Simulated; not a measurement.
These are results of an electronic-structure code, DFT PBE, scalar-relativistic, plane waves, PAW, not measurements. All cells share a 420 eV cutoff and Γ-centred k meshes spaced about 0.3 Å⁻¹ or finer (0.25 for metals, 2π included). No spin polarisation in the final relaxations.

Each of these unrelaxed guesses is relaxed in cell and atoms within its symmetry. A guess keeps its type if space group and coordination stay and the shape of the cell changes little (axis ratios within about 15 %, angles within 6°); the volume may change.

1. B3P2

```
CELL_PARAMETERS angstrom
3.20000 0.00000 0.00000
0.00000 3.20000 0.00000
0.00000 0.00000 6.00000
ATOMIC_POSITIONS crystal
B 0.50000 0.50000 0.63800
B 0.50000 0.50000 0.36200
B 0.00000 0.00000 0.00000
P 0.50000 0.00000 0.81700
P 0.00000 0.50000 0.18300
```

2. Sn2Sb3Te2

```
CELL_PARAMETERS angstrom
2.12500 1.22687 13.10000
-2.12500 1.22687 13.10000
0.00000 -2.45374 13.10000
ATOMIC_POSITIONS crystal
Sn 0.57500 0.57500 0.57500
Sn 0.42500 0.42500 0.42500
Sb 0.00000 0.00000 0.00000
Sb 0.71200 0.71200 0.71200
Sb 0.28800 0.28800 0.28800
Te 0.86600 0.86600 0.86600
Te 0.13400 0.13400 0.13400
```

3. Lu5F3

```
CELL_PARAMETERS angstrom
1.75000 1.01036 13.66667
-1.75000 1.01036 13.66667
0.00000 -2.02073 13.66667
ATOMIC_POSITIONS crystal
Lu 0.40000 0.40000 0.40000
Lu 0.60000 0.60000 0.60000
Lu 0.20000 0.20000 0.20000
Lu 0.80000 0.80000 0.80000
Lu 0.00000 0.00000 0.00000
F 0.10000 0.10000 0.10000
F 0.90000 0.90000 0.90000
F 0.50000 0.50000 0.50000
```

4. B3P2

```
CELL_PARAMETERS angstrom
-1.60500 1.60500 11.50000
1.60500 -1.60500 11.50000
1.60500 1.60500 -11.50000
ATOMIC_POSITIONS crystal
B 0.40000 0.40000 0.00000
B 0.35000 0.85000 0.50000
B 0.00000 0.00000 0.00000
B 0.60000 0.60000 0.00000
B 0.15000 0.65000 0.50000
B 0.75000 0.25000 0.50000
P 0.80000 0.80000 0.00000
P 0.95000 0.45000 0.50000
P 0.55000 0.05000 0.50000
P 0.20000 0.20000 0.00000
```

Question: Which keep their type?

Answer: Guesses 1, 2 and 4 keep their type.

```json
{"guess": "1", "kept": "yes", "start group": "P-4m2", "end group": "P-4m2", "V start (Å³/atom)": "12.3", "V end": "12.4", "b/a and c/a, end over start": "1.00, 1.02", "nearest neighbours start": "B 1/4, P 4", "nearest neighbours end": "B 1/4, P 4"}
{"guess": "2", "kept": "yes", "start group": "R-3m", "end group": "R-3m", "V start (Å³/atom)": "29.3", "V end": "31.3", "b/a and c/a, end over start": "1.00, 1.04", "nearest neighbours start": "Sb 6, Sn 6, Te 3", "nearest neighbours end": "Sb 6, Sn 6, Te 3"}
{"guess": "3", "kept": "no", "start group": "R-3m", "end group": "R-3m", "V start (Å³/atom)": "18.1", "V end": "23.9", "b/a and c/a, end over start": "1.00, 1.39", "nearest neighbours start": "F 6, Lu 3/6/12", "nearest neighbours end": "F 3/6, Lu 3/12"}
{"guess": "4", "kept": "yes", "start group": "I4_1/amd", "end group": "I4_1/amd", "V start (Å³/atom)": "11.8", "V end": "10.9", "b/a and c/a, end over start": "1.00, 0.97", "nearest neighbours start": "B 4, P 4", "nearest neighbours end": "B 4, P 4"}
```

Neighbours count within 15 % of an atom's shortest distance; end groups are read at 0.02 Å (0.05 Å in metals).

No dispersion correction is applied, so the spacing and binding between layers, chains or molecules are poorly described (Sn2Sb3Te2 R-3m). These runs have no spin–orbit coupling, which can matter for Sb and Te. In B3P2 P-4m2, Sn2Sb3Te2 R-3m an odd number of electrons in the primitive cell allows no gap without spin; a larger cell or a magnetic state could open one. A magnetic state wasn't ruled out in cells without spin, among them B3P2 P-4m2, Sn2Sb3Te2 R-3m. With atoms moved at random, B3P2 I4_1/amd came back. Without a clear test, and held by symmetry: B3P2 P-4m2, Sn2Sb3Te2 R-3m and Lu5F3 R-3m.

In counts of neighbours, a slash parts the counts of unlike sites.

Run times: 8 of the runs behind this (PBE cell relaxation; inputs of 5 to 10 atoms) took 5.5 s to 9.3 min of wall time each (median 81 s), on 1 to 4 threads of various AMD EPYC and Intel Xeon processors. Launch command of the longest: `dft run input.yaml --threads 1 --pin off --max-ram 2560MiB --backend cpu --events-out ev --progress --plain --runs-dir out`. The hosts were shared, so the times are rough. The program was a development build.
